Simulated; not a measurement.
# 7 guesses for Ga3B2As and where they end

All numbers below come from DFT PBE, scalar-relativistic, plane waves, PAW. All cells share a 420 eV cutoff and Γ-centred k meshes spaced at most about 0.3 Å⁻¹ (about 0.25 or finer for metals, 2π included). No spin polarisation in the final relaxations.

Each guess was relaxed in cell and atoms at zero pressure, within the symmetry of its start. These are static total energies at zero pressure. Coordination counts As or B atoms around Ga (for each partner element, those within 1.25 times its shortest distance or 1.15 times the sum of covalent radii, where it is the nearest in units of that sum or under 1.3; a plus sign parts groups by distance over the sum of covalent radii; the shortest distance is added where it exceeds 1.18 times the sum of covalent radii; a slash parts the counts of unlike sites).

```tsv
guess	made from	start group	V start (Å³/atom)	end group	V end (Å³/atom)	coordination at the end	gap on mesh (eV)	E over the lowest end (meV/atom)
1	random cell	R-3m	18.9	R-3m	19.6	Ga 2	0	0
2	NaH2Pd3 type	Cmmm	13.5	Cmmm	15.2	Ga 2/4	0	62
3	LaNi2Rh3 type	P6/mmm	16.6	P6/mmm	15.5	Ga 4	0	164
4	Pr3MgAl2 type	P4/mmm	19.1	P4/mmm	14.9	Ga 4 from 2.9 Å/8	0	177
5	Li2GaCu3 type	R-3m	16.6	?	?	?	?	?
6	Ti2CuSb3 type	P-4m2	16.0	P-4m2	14.7	Ga 4/1+4	0	317
7	CsCu3O2 type	P-3m1	18.2	P-3m1	16.7	Ga 2	0	97
```

Guess 5 as it starts:

```cif
data_structure
_symmetry_space_group_name_H-M 'R-3m:H'
_symmetry_Int_Tables_number 166
_cell_length_a 5.2311
_cell_length_b 5.2311
_cell_length_c 12.5761
_cell_angle_alpha 90.000
_cell_angle_beta 90.000
_cell_angle_gamma 120.000
_cell_volume 298.04
loop_
_atom_site_label
_atom_site_type_symbol
_atom_site_symmetry_multiplicity
_atom_site_Wyckoff_symbol
_atom_site_fract_x
_atom_site_fract_y
_atom_site_fract_z
_atom_site_occupancy
Ga1 Ga 9 d 0.83333 0.16667 0.16667 1
B1 B 6 c 0.33333 0.66667 0.29145 1
As1 As 3 a 0.00000 0.00000 0.00000 1
```

Task: Predict the end of this guess and its energy over the lowest end.

Result: It ends in space group R-3m (No. 166), with a = 5.389 Å, c = 12.928 Å, 18.1 Å³/atom and no gap; its coordination is Ga 2. It lies 0.56 eV/atom over the lowest end, above guess 6 and so the highest of the set. Counting As or B atoms around Ga, this end and the lowest (guess 1) both have Ga 2. This end and the lowest (guess 1) both hold B–B pairs.

```xyz
6
Lattice="2.6943 1.5555 4.3093 -2.6943 1.5555 4.3093 0.0000 -3.1111 4.3093" Properties=species:S:1:pos:R:3 pbc="T T T"
Ga   -1.3471    0.7778    2.1546
Ga    1.3471    0.7778    2.1546
Ga    0.0000   -1.5555    2.1546
B     0.0000    0.0000    7.2713
B     0.0000    0.0000    5.6566
As    0.0000    0.0000    0.0000
```

Formation energies are uncorrected and refer to the elements' standard structures at the same level.

Task: Is the lowest end bound against the elements?

Result: No: its formation energy is +0.56 eV/atom. A positive value: parting into the elements would lower its energy.

For metals, differences of a few meV/atom aren't resolved. The reference form of As is held partly by dispersion forces, which this level lacks. Cells relaxed within their symmetry can be saddle points. A lower structure may well exist outside this small set. Some candidate types were left out of the draw beforehand, so a known form may be missing.

Cost: 7 of the runs behind this (PBE cell relaxation; inputs of 6 atoms) took 64 s to 4 min of wall time each (median 2 min), on one thread of Intel Xeon at 2.7 GHz. Launch command: `dft run input.yaml --threads 1 --pin off --max-ram 2560MiB --backend cpu --events-out ev --progress --plain --runs-dir out`. The hosts were shared, so the times are rough. The program was a development build.
